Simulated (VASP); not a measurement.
B9HN9, 19 atoms in the cell. The cell holds a slab with vacuum, 19 atoms: a = 7.530 Å, b = 7.530 Å, c = 13.000 Å, α = 90.00°, β = 90.00°, γ = 120.00°. The cell was built by a generator and needn't be a form met in nature.

- Program: VASP 6.6.1
- Task: single point
- Functional: LDA
- Potentials or basis: VASP PAW LDA potentials, release 64 (B, N, H)
- Cutoff: 520 eV
- k mesh: 2 × 2 × 1
- Occupations: gaussian, width 0.02 eV
- Spin: collinear spin, typed start
- Starting moments: [0.0, 0.0, 0.0, 0.0, 0.0, 0.0, 0.0, 0.0, 0.0, 0.0, 0.0, 0.0, 0.0, 0.0, 0.0, 0.0, 0.0, 0.0, 1.0] μB
- Dipole correction: no
- Further INCAR settings: LREAL = Auto; ALGO = Normal; EDIFF = 1e-07; NBANDS = 56

Potentials or basis: VASP PAW LDA potentials, release 64 (B, N, H).

The run is started by

```sh
$ cat potpaw_LDA.64/B/POTCAR potpaw_LDA.64/N/POTCAR potpaw_LDA.64/H/POTCAR > POTCAR
$ mpirun -np 1 vasp_std > vasp.out
```

Hardware: 1 thread of AMD EPYC 7R43 64-Core Processor (Zen 3) (shared host).

**Question.** Estimate the wall time of this run.

**Answer.** It took 24 min on 1 thread of AMD EPYC 7R43 64-Core Processor (Zen 3) (shared host), peak memory 0.61 GiB. Counts: scf iterations 30, k points 4.
